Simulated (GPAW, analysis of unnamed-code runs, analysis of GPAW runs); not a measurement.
# Charge-transition level of the bond-centred H in GaP (PBE) (GPAW), part 3 of 4

Aim: the charge-transition level of the bond-centred H in GaP, to be set beside the measurement. Set-up: PBE, plane waves 500 eV, 32-site cell, PBE lattice, k: the single point 1/4 1/4 1/4 then 2x2x2 shifted, dielectric constants 9.1 and 11.1 (handbook). The model is a cell of 32 host atoms with 1 H put in. The level is the Fermi energy at which two charge states have equal formation energy, after a correction for the images of the charge. A local or semilocal functional is the cheapest first rung.

GPAW 26.7.0; PBE, plane waves 500 eV, 32-site cell, PBE lattice, k: the single point 1/4 1/4 1/4 then 2x2x2 shifted, dielectric constants 9.1 and 11.1 (handbook).

So far: Set-up; Relaxation, charge +1; Single point, charge +1.

## Step 4: Relaxation, charge 0

Level of this step: GPAW plane-wave PAW DFT, PBE; relaxation of all atoms of a defect supercell (GPAW).

run.py

```python
import numpy as np
from ase.io import read, write
from ase.parallel import parprint, world
from gpaw import GPAW, PW
from ase.optimize import BFGS

atoms = read('POSCAR')
magmoms = np.zeros(len(atoms))
magmoms[[32, 27, 6, 15]] = 1 / 4
atoms.set_initial_magnetic_moments(magmoms)
calc = GPAW(mode=PW(500),
            xc='PBE',
            kpts=[[0.25, 0.25, 0.25]],
            occupations={'name': 'fermi-dirac', 'width': 0.01, 'fixmagmom': True},
            nbands=73,
            convergence={'density': 1e-05, 'forces': 0.001},
            maxiter=150,
            symmetry='off',
            txt='gpaw.txt')
atoms.calc = calc
opt = BFGS(atoms, trajectory='relax.traj', logfile='-')
done = opt.run(fmax=0.02, steps=80)
parprint('Converged:', done)
energy = atoms.get_potential_energy()
forces = atoms.get_forces()
parprint(f'Energy: {energy:.6f} eV, largest force {np.linalg.norm(forces, axis=1).max():.4f} eV/A')
calc.write('gs.gpw')
write('final.xyz', atoms)
parprint('Moments:', atoms.get_magnetic_moments().round(3))
for s in range(calc.get_number_of_spins()):
    parprint('Levels (eV), spin', s, calc.get_eigenvalues(kpt=0, spin=s)[-16:].round(3))
```

POSCAR

```
Ga P  H 
 1.0000000000000000
    -5.5437586721291598    5.5437586721291625   -5.5437586721291554
     5.5437586721291590    5.5437586721291625    5.5437586721291554
     5.5437586721291581   -5.5437586721291634   -5.5437586721291563
 Ga  P   H  
  16  16   1
Direct
  0.0023150592859802  0.0008977273328833  0.0002310432238860
  0.0024261015217036  0.2513926432862741  0.7506518221108731
[... 4 atom lines left out ...]
  0.2059214493560929  0.4540840027854046  0.2039921370487029
[... 1 atom line left out ...]
  0.4985697146139100 -0.0015771028612705  0.4974762970524056
[... 1 atom line left out ...]
  0.5007845549354332  0.4982980040997342 -0.0004772908451727
  0.4998395568129292  0.7514863649819267  0.7489791894500782
[... 3 atom lines left out ...]
  0.7500166094411657  0.7494518133349573  0.4978071320917984
[... 2 atom lines left out ...]
 -0.0020835624150731  0.4982693119465165  0.2477174498999641
[... 2 atom lines left out ...]
  0.2495218699734364  0.2512583871839432  0.2517408918172533
  0.2518137941306096  0.5011364566698339  0.0024319784407427
[... 4 atom lines left out ...]
  0.5427653288124882  0.7940087559578181  0.5453015405323378
[... 2 atom lines left out ...]
  0.7493271449351112  0.5013826693075818  0.5014238927770414
  0.7511483190724895  0.7521381317440808  0.2522290982708654
  0.3911253479321887  0.6217725501662487  0.3578514330240578
```

The run is started by

```
$ OMP_NUM_THREADS=1 mpirun -n 4 gpaw python run.py > stdout
```

The log of the run:

```text
__  _  _
 | _ |_)|_||  |
 |__||  | ||/\| - 26.7.0

Input parameters:
  mode=PW(ecut=500.0),
  convergence={'density': 1e-05, 'forces': 0.001},
  kpts=KPoints(kpts=array([[0.25, 0.25, 0.25]])),
  maxiter=150,
  nbands=73,
  occupations=Occupations(name='fermi-dirac', width=0.01, fixmagmom=True),
  symmetry=Symmetry(point_group=False, time_reversal=False),
  xc=XC(name='PBE')

Diagonalizing LCAO Hamiltonian
Converting LCAO to pw mode

                                P
                              Ga

                                   Ga
                          P
                       Ga
                           Ga  P
                   P          H
                Ga  Ga        Ga Ga
                        P             P
                     Ga            Ga
            P             P  P
                           Ga  P
               GaP          Ga  Ga
                      P
                    Ga
                        P   P
                         Ga

Atoms  # Å, Bohr magnetons
|    | symbol |         x |         y |         z |    initial magnetic moments |
|----|--------|-----------|-----------|-----------|-----------------------------|
|  0 |     Ga | -0.006576 |  0.016530 | -0.009138 | ( 0.0000,  0.0000,  0.0000) |
|  1 |     Ga |  5.541643 | -2.754323 | -2.781222 | ( 0.0000,  0.0000,  0.0000) |
|  2 |     Ga |  5.552607 | -0.014524 |  0.010524 | ( 0.0000,  0.0000,  0.0000) |
|  3 |     Ga |  5.529879 |  2.769811 |  2.786130 | ( 0.0000,  0.0000,  0.0000) |
|  4 |     Ga |  2.761200 | -2.767111 | -5.559982 | ( 0.0000,  0.0000,  0.0000) |
|  5 |     Ga |  2.758334 |  0.010077 | -2.782603 | ( 0.0000,  0.0000,  0.0000) |
|  6 |     Ga |  2.506636 |  2.528028 |  0.244870 | ( 0.0000,  0.0000,  0.2500) |
|  7 |     Ga |  2.771695 |  5.530315 |  2.757073 | ( 0.0000,  0.0000,  0.0000) |
|  8 |     Ga | -0.014805 | -0.002681 | -5.530582 | ( 0.0000,  0.0000,  0.0000) |
|  9 |     Ga |  0.013517 |  2.758611 | -2.778302 | ( 0.0000,  0.0000,  0.0000) |
| 10 |     Ga | -0.016431 |  5.541319 | -0.011139 | ( 0.0000,  0.0000,  0.0000) |
| 11 |     Ga |  5.547229 |  2.784889 | -2.757091 | ( 0.0000,  0.0000,  0.0000) |
| 12 |     Ga | -2.787862 |  2.769434 | -5.555531 | ( 0.0000,  0.0000,  0.0000) |
| 13 |     Ga | -2.757579 |  5.557044 | -2.776237 | ( 0.0000,  0.0000,  0.0000) |
| 14 |     Ga |  2.786498 |  2.781644 | -5.534223 | ( 0.0000,  0.0000,  0.0000) |
| 15 |     Ga |  2.756592 |  5.552968 | -2.762854 | ( 0.0000,  0.0000,  0.2500) |
| 16 |      P |  4.170689 | -4.158143 | -4.173125 | ( 0.0000,  0.0000,  0.0000) |
| 17 |      P |  4.152895 | -1.398277 | -1.400891 | ( 0.0000,  0.0000,  0.0000) |
| 18 |      P |  4.147121 |  1.377448 |  1.400550 | ( 0.0000,  0.0000,  0.0000) |
| 19 |      P |  4.172076 |  4.162872 |  4.170903 | ( 0.0000,  0.0000,  0.0000) |
| 20 |      P |  1.394969 | -1.399991 | -4.146818 | ( 0.0000,  0.0000,  0.0000) |
| 21 |      P |  1.405218 |  1.380614 | -1.385964 | ( 0.0000,  0.0000,  0.0000) |
| 22 |      P |  1.395667 |  4.160692 |  1.368702 | ( 0.0000,  0.0000,  0.0000) |
| 23 |      P |  6.925743 |  1.368325 | -1.394547 | ( 0.0000,  0.0000,  0.0000) |
| 24 |      P | -1.376452 |  1.403417 | -4.155693 | ( 0.0000,  0.0000,  0.0000) |
| 25 |      P | -1.379889 |  4.159654 | -1.404914 | ( 0.0000,  0.0000,  0.0000) |
| 26 |      P |  4.163649 |  1.399954 | -4.144795 | ( 0.0000,  0.0000,  0.0000) |
| 27 |      P |  4.415853 |  4.387733 | -1.630187 | ( 0.0000,  0.0000,  0.2500) |
| 28 |      P | -4.147689 |  4.140586 | -4.158461 | ( 0.0000,  0.0000,  0.0000) |
| 29 |      P |  1.382441 |  1.390204 | -6.910474 | ( 0.0000,  0.0000,  0.0000) |
| 30 |      P |  1.405229 |  4.153860 | -4.154317 | ( 0.0000,  0.0000,  0.0000) |
| 31 |      P |  1.403785 |  6.935560 | -1.392810 | ( 0.0000,  0.0000,  0.0000) |
| 32 |      H |  3.262494 |  3.631420 | -0.705190 | ( 0.0000,  0.0000,  0.2500) |

Unit cell  # Å
| periodic |         x |         y |         z |  lengths |     angles |
|----------|-----------|-----------|-----------|----------|------------|
|      yes | -5.543759 |  5.543759 | -5.543759 | 9.602072 | 109.471221 |
|      yes |  5.543759 |  5.543759 |  5.543759 | 9.602072 | 109.471221 |
|      yes |  5.543759 | -5.543759 | -5.543759 | 9.602072 | 109.471221 |

Number of symmetries: 1
Symmetry operations  # r_c * U_cc + t_c -> r_c
|   | kind |            matrix            |
|---|------|------------------------------|
| 0 |  E   |  1, 0, 0,  0, 1, 0,  0, 0, 1 |

BZ-sampling:
  Number of BZ points: 1
  Number of IBZ points: 1

K-points  # in reciprocal-cell coordinates
|   |                                coordinates |     weight |
|---|--------------------------------------------|------------|
| 0 | (  0.25000000,   0.25000000,   0.25000000) | 1.00000000 |

Plane wave coefficients: 17292
Cutoff: 500.0 eV

Spin-components: 2 (collinear spins)
Bands:           73
Projectors:      163
Spin-degeneracy: 1
Datatype:        complex128

Density:
  Valence electrons: 129.0
  Components: 2
  Grid points: [50 50 50]
  Charge: 0.0  # |e|

Potential:
  Grid points: [50 50 50]

species:
  Ga:
    name:    Gallium
    Z:       31.0
    valence: 3
    core:    28
    charge:  0.0  # [|e|]
    compensation charges:
      type: gauss
      rc: 0.37  # [Å]
      lmax: 2
    cutoffs:
      filter: 2.06  # [Å]
      core: 4.17  # [Å]
    projectors
    | kind |    occ | energy [eV] | rcut [Å] |
    |------|--------|-------------|----------|
    |   4s |  2.000 |      -8.945 |    1.164 |
    |   4p |  1.000 |      -2.580 |    1.164 |
    |    s |        |      18.266 |    1.164 |
    |    p |        |      24.631 |    1.164 |
    |    d |        |       0.000 |    1.164 |

    Using partial waves for Ga as LCAO basis

  P:
    name:    Phosphorus
    Z:       15.0
    valence: 5
    core:    10
    charge:  0.0  # [|e|]
    compensation charges:
      type: gauss
      rc: 0.30  # [Å]
      lmax: 2
    cutoffs:
      filter: 1.69  # [Å]
      core: 1.81  # [Å]
    projectors
    | kind |    occ | energy [eV] | rcut [Å] |
    |------|--------|-------------|----------|
    |   3s |  2.000 |     -13.968 |    0.953 |
    |   3p |  3.000 |      -5.506 |    0.953 |
    |    s |        |      13.244 |    0.953 |
    |    p |        |      21.705 |    0.953 |
    |    d |        |       0.000 |    0.953 |

    Using partial waves for P as LCAO basis

  H:
    name:    Hydrogen
    Z:       1.0
    valence: 1
    core:    0
    charge:  0.0  # [|e|]
    compensation charges:
      type: gauss
      rc: 0.15  # [Å]
      lmax: 2
    cutoffs:
      filter: 0.85  # [Å]
[...]
- Maximum integral of absolute [eigenst]ate change: 4e-08 eV^2 / valence electron
maximum number of iterations: 150

SCF iterations
|iter     | |      energy | eigst |  dens |force |  magmom |
|---------|-|-------------|-------|-------|------|---------|
|iter:   1| | -144.686395c| -5.51 |       |      |  +1.0000|
|iter:   2| | -144.686384c| -7.08 | -3.70 |      |  +1.0000|
|iter:   3| | -144.686361c| -6.25 | -3.76 |      |  +1.0000|
|iter:   4| | -144.686360c| -7.49c| -4.15 |      |  +1.0000|
|iter:   5| | -144.686360c| -7.65c| -4.41 |      |  +1.0000|
|iter:   6| | -144.686360c| -8.04c| -4.81 |      |  +1.0000|
|iter:   7| | -144.686360c| -8.51c| -5.20c|-2.03 |  +1.0000|
|iter:   8| | -144.686360c| -8.89c| -5.53c|-3.46c|  +1.0000|

Converged in 8 steps
Energy contributions relative to reference atoms: (reference = -995013.853165)

Energy contributions:
  Kinetic:         327.576485
  Coulomb:        -287.680851
  Zero:              0.218072
  External:          0.000000
  Xc:             -184.800066
  Entropy:          -0.000000
  Spinorbit:         0.000000
  ----------------------------
  Free energy:    -144.686360
  Extrapolated:   -144.686360

dipole moment: (0.308800, 2.197828, -164.991965)  # |e|*Ang

Total magnetic moment: (0.000000, 0.000000, 1.000000)

Local magnetic moments
|        x |        y |        z |
|----------|----------|----------|
[...]
Fermi levels: 6.079, 5.037
Eigenvalues  # (at kpt = [0.250, 0.250, 0.250])
| band index |      eig [eV] | occ [0-1] |      eig [eV] | occ [0-1] |
|------------|---------------|-----------|---------------|-----------|
[...]
|        ... |               |           |               |           |
[...]
Gap: 0.311 eV
Transition (v -> c):
  (s=1, k=0, n=64, [0.25, 0.25, 0.25]) -> (s=0, k=0, n=65, [0.25, 0.25, 0.25])
No difference between direct/indirect transitions

Forces  # eV/Ang
|        x |        y |        z |
|----------|----------|----------|
[...]
P
                              Ga

                                   Ga
                         P
                       Ga      P
                           PGa
                   P           H
                Ga  Ga        Ga Ga
                        P             P
                     Ga            Ga
            P             P  P
                 P         Ga  P
               Ga           Ga  Ga
                      P
                    Ga
                        P  P
                         Ga

Atoms  # Å, Bohr magnetons
|    | symbol |         x |         y |         z |    initial magnetic moments |
|----|--------|-----------|-----------|-----------|-----------------------------|
[...]
|  8 |     Ga |  0.069212 |  0.077026 | -5.517065 | ( 0.0000,  0.0000,  0.0005) |
|  9 |     Ga | -0.023573 |  2.762702 | -2.755022 | ( 0.0000,  0.0000,  0.0004) |
| 10 |     Ga | -0.024716 |  5.530144 |  0.011754 | ( 0.0000,  0.0000,  0.0004) |
| 11 |     Ga |  5.610094 |  2.748339 | -2.842986 | ( 0.0000,  0.0000,  0.0005) |
| 12 |     Ga | -2.770996 |  2.766739 | -5.548808 | ( 0.0000,  0.0000,  0.0078) |
| 13 |     Ga | -2.784533 |  5.516749 | -2.742037 | ( 0.0000,  0.0000,  0.0137) |
| 14 |     Ga |  2.775150 |  2.781465 | -5.536161 | ( 0.0000,  0.0000,  0.0077) |
| 15 |     Ga |  2.740090 |  5.625117 | -2.850212 | ( 0.0000,  0.0000,  0.0005) |
[...]
| 24 |      P | -1.405382 |  1.375433 | -4.148374 | ( 0.0000,  0.0000,  0.0010) |
| 25 |      P | -1.398474 |  4.148015 | -1.373588 | ( 0.0000,  0.0000,  0.0086) |
| 26 |      P |  4.137623 |  1.379455 | -4.143856 | ( 0.0000,  0.0000,  0.0010) |
| 27 |      P |  4.474880 |  4.487265 | -1.710691 | ( 0.0000,  0.0000,  0.1268) |
| 28 |      P | -4.131275 |  4.159347 | -4.188543 | ( 0.0000,  0.0000,  0.0041) |
| 29 |      P |  1.414176 |  1.421902 | -6.929033 | ( 0.0000,  0.0000,  0.0041) |
| 30 |      P |  1.373579 |  4.146120 | -4.145800 | ( 0.0000,  0.0000,  0.0009) |
| 31 |      P |  1.372823 |  6.920491 | -1.372034 | ( 0.0000,  0.0000,  0.0009) |
| 32 |      H |  3.567684 |  3.604857 | -0.817772 | ( 0.0000,  0.0000,  0.0052) |

Unit cell  # Å
| periodic |         x |         y |         z |  lengths |     angles |
|----------|-----------|-----------|-----------|----------|------------|
|      yes | -5.543759 |  5.543759 | -5.543759 | 9.602072 | 109.471221 |
|      yes |  5.543759 |  5.543759 |  5.543759 | 9.602072 | 109.471221 |
|      yes |  5.543759 | -5.543759 | -5.543759 | 9.602072 | 109.471221 |

convergence criteria:
- Maximum integral of absolute [dens]ity change: 1e-05 electrons / valence electron
- Maximum change in the atomic [forces] across last 2 cycles: 0.001 eV/Ang OR
Maximum error relative to the maximum force is below inf
- Maximum [total energy] change in last 3 cyles: 0.0005 eV / valence electron
- Maximum integral of absolute [eigenst]ate change: 4e-08 eV^2 / valence electron
maximum number of iterations: 150

SCF iterations
|iter     | |      energy | eigst |  dens |force |  magmom |
|---------|-|-------------|-------|-------|------|---------|
|iter:   1| | -144.686486c| -5.47 |       |      |  +0.9998|
|iter:   2| | -144.686475c| -7.01 | -3.69 |      |  +0.9998|
|iter:   3| | -144.686448c| -6.21 | -3.75 |      |  +0.9998|
|iter:   4| | -144.686447c| -7.40c| -4.14 |      |  +0.9999|
|iter:   5| | -144.686447c| -7.61c| -4.40 |      |  +1.0000|
|iter:   6| | -144.686447c| -7.95c| -4.77 |      |  +1.0000|
|iter:   7| | -144.686447c| -8.41c| -5.20c|-2.01 |  +1.0000|
|iter:   8| | -144.686447c| -8.75c| -5.49c|-3.56c|  +1.0000|

Converged in 8 steps
Energy contributions relative to reference atoms: (reference = -995013.853165)

Energy contributions:
  Kinetic:         327.596697
  Coulomb:        -287.697259
  Zero:              0.218059
  External:          0.000000
  Xc:             -184.803944
  Entropy:          -0.000000
  Spinorbit:         0.000000
  ----------------------------
  Free energy:    -144.686447
  Extrapolated:   -144.686447

dipole moment: (0.309118, 2.198493, -164.953579)  # |e|*Ang

Total magnetic moment: (0.000000, 0.000000, 1.000000)

Local magnetic moments
|        x |        y |        z |
|----------|----------|----------|
[...]
Fermi levels: 6.079, 5.037
Eigenvalues  # (at kpt = [0.250, 0.250, 0.250])
| band index |      eig [eV] | occ [0-1] |      eig [eV] | occ [0-1] |
|------------|---------------|-----------|---------------|-----------|
[...]
|        ... |               |           |               |           |
[...]
|         65 |         6.388 |     0.000 |         6.438 |     0.000 |
|         66 |         6.463 |     0.000 |         6.475 |     0.000 |
|         67 |         6.463 |     0.000 |         6.476 |     0.000 |
|         68 |         6.518 |     0.000 |         6.573 |     0.000 |
|         69 |         6.787 |     0.000 |         6.824 |     0.000 |
|         70 |         6.846 |     0.000 |         6.862 |     0.000 |
|         71 |         6.846 |     0.000 |         6.863 |     0.000 |
|         72 |         6.876 |     0.000 |         6.888 |     0.000 |

Gap: 0.311 eV
Transition (v -> c):
  (s=1, k=0, n=64, [0.25, 0.25, 0.25]) -> (s=0, k=0, n=65, [0.25, 0.25, 0.25])
No difference between direct/indirect transitions

Forces  # eV/Ang
|        x |        y |        z |
|----------|----------|----------|
[...]
| -0.00102 | -0.00372 |  0.00514 |  # P   25
|  0.00132 |  0.00252 |  0.00009 |  # P   26
| -0.01580 | -0.00213 |  0.00938 |  # P   27
|  0.00154 |  0.00113 | -0.00539 |  # P   28
|  0.00360 |  0.00329 |  0.00165 |  # P   29
| -0.00463 |  0.00336 |  0.00292 |  # P   30
| -0.00469 | -0.00293 |  0.00325 |  # P   31
|  0.01344 | -0.00409 | -0.00320 |  # H   32

# Writing to gs.gpw (mode='')
```

Step by step (22 of 26):

```csv
step,energy less that of the first step (eV)
0,0.0000
1,-0.1306
2,-0.3509
4,-0.4072
5,-0.4235
6,-0.4322
7,-0.4389
8,-0.4477
10,-0.4622
11,-0.4671
12,-0.4707
13,-0.4730
14,-0.4744
15,-0.4754
17,-0.4785
18,-0.4799
19,-0.4807
20,-0.4811
21,-0.4815
23,-0.4819
24,-0.4820
25,-0.4821
```

The atoms that moved most (Å):

```csv
atom,dx,dy,dz,length
H33,0.305,-0.027,-0.113,0.326
P28,0.059,0.100,-0.081,0.141
Ga9,0.084,0.080,0.014,0.117
Ga16,-0.017,0.072,-0.087,0.114
Ga12,0.063,-0.037,-0.086,0.113
P23,-0.073,-0.005,0.077,0.107
P22,-0.080,-0.049,0.007,0.094
Ga7,0.055,0.050,-0.044,0.086
```

Final coordinates:

```xyz
33
Lattice="-5.5438 5.5438 -5.5438 5.5438 5.5438 5.5438 5.5438 -5.5438 -5.5438" Properties=species:S:1:pos:R:3 pbc="T T T"
Ga   -0.0372   -0.0296    0.0090
Ga    5.5038   -2.7779   -2.7375
Ga    5.5212   -0.0179    0.0108
Ga    5.5200    2.7633    2.7919
Ga    2.7608   -2.7566   -5.5556
Ga    2.7550   -0.0194   -2.7539
Ga    2.5618    2.5780    0.2013
Ga    2.7555    5.5294    2.7944
Ga    0.0692    0.0770   -5.5171
Ga   -0.0236    2.7627   -2.7550
Ga   -0.0247    5.5301    0.0118
Ga    5.6101    2.7483   -2.8430
Ga   -2.7710    2.7667   -5.5488
Ga   -2.7845    5.5167   -2.7420
Ga    2.7751    2.7815   -5.5362
Ga    2.7401    5.6251   -2.8502
P     4.1521   -4.1181   -4.1947
P     4.1354   -1.3945   -1.3680
P     4.1457    1.3352    1.4387
P     4.1375    4.1445    4.1688
P     1.3683   -1.3985   -4.1498
P     1.3255    1.3319   -1.3792
P     1.3222    4.1557    1.4461
P     6.9123    1.3813   -1.3703
P    -1.4054    1.3754   -4.1484
P    -1.3985    4.1480   -1.3736
P     4.1376    1.3795   -4.1439
P     4.4749    4.4873   -1.7107
P    -4.1313    4.1593   -4.1885
P     1.4142    1.4219   -6.9290
P     1.3736    4.1461   -4.1458
P     1.3728    6.9205   -1.3720
H     3.5677    3.6049   -0.8178
```

Neighbours of H33 at the end:

```csv
atom,distance (Å)
P28,1.549
Ga7,1.762
Ga16,2.983
Ga9,2.993
Ga12,3.001
P23,3.236
P22,3.242
P19,3.252
```

Numbers from this step:

- total moment: 1.0000 μB

From the first step to the last the energy fell by 0.482 eV, and the largest move was 0.33 Å (H33). Judged within 0.08 Å, the space group went from P1 to R3m.

(Part 3 of 4 ends here.)

[Logs are printed without paths, hosts, clocks, repeated set-up lines and the standing remarks that a program may print on its own settings, such as how far it seeks lower states.]

[Hosts, paths, dates, database ids (printed as entryN), source tags and the programs' standing remarks are cut or masked in the printed files.]

[For some hosts the program warned that the k-mesh of the response run may be too coarse for force constants and the static dielectric constant; such warnings are not shown here.]
